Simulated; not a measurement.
The calculation used DFT PBE, scalar-relativistic, plane waves, PAW. Settings: cutoff 420 eV, Γ-centred meshes spaced at most about 0.3 Å⁻¹ (2π included), Gaussian smearing. No spin polarisation.

Temperature and zero-point effects are left out.

Compare these two cells of In2GeO4, each relaxed at this level.

A.

```
In Ge O
1.0
     0.00000    4.66603    4.66603
     4.66603    0.00000    4.66603
     4.66603    4.66603    0.00000
In Ge O
4 2 8
Direct
  0.62500 0.12500 0.12500
  0.12500 0.12500 0.62500
  0.12500 0.62500 0.12500
  0.12500 0.12500 0.12500
  0.50000 0.50000 0.50000
  0.75000 0.75000 0.75000
  0.91065 0.36312 0.36312
  0.36312 0.91065 0.36312
  0.36312 0.36312 0.91065
  0.36312 0.36312 0.36312
  0.88688 0.88688 0.33935
  0.88688 0.33935 0.88688
  0.33935 0.88688 0.88688
  0.88688 0.88688 0.88688
```

B.

```
In Ge O
1.0
     5.57045    0.00000    0.00000
    -2.78522    4.82415    0.00000
     0.00000    0.00000   10.13708
In Ge O
4 2 8
Direct
  0.66667 0.33333 0.54702
  0.33333 0.66667 0.04702
  0.00000 0.00000 0.81388
  0.00000 0.00000 0.31388
  0.33333 0.66667 0.41886
  0.66667 0.33333 0.91887
  0.63890 0.97051 0.47301
  0.33161 0.36110 0.47301
  0.02949 0.66839 0.47301
  0.33333 0.66667 0.24622
  0.97051 0.33161 0.97301
  0.36110 0.02949 0.97301
  0.66839 0.63890 0.97301
  0.66667 0.33333 0.74623
```

Question: Which form is favoured at zero pressure, and by what margin per atom?

Answer: B is lower, by 14 meV/atom. A has the spinel type, space group Fd-3m (No. 227), 14.5 Å³/atom and a gap of 1.95 eV on its mesh; B has space group P6_3 (No. 173), 19.5 Å³/atom and a gap of 1.90 eV. Counting O atoms around Ge and In (those within 1.25 times the shortest such distance or 1.15 times the sum of covalent radii; the shortest distance is added where it is long for a bond; a slash parts the counts of unlike sites), A has In 6, Ge 4 from 2.2 Å and B has In 3 from 2.5 Å/4, Ge 4. The lower one is the more open, so pressure narrows the difference. In A, In is surrounded by 6 O at 2.23 Å; around Ge lie 4 O at 2.21 Å; O is surrounded by 1 Ge at 2.21 Å and 3 In at 2.23 Å. In B, In on its first site is surrounded by 4 O at 2.02–2.09 Å; Ge is surrounded by 4 O at 1.75–1.78 Å; O on a site of symmetry 1 is surrounded by 1 Ge at 1.78 Å, 1 In at 2.09 Å and 1 In at 2.52 Å; 2 more sites not described. Both come from invented guesses.

Kohn–Sham gaps at this level usually fall short of measured ones. Cells relaxed within their symmetry can be saddle points.
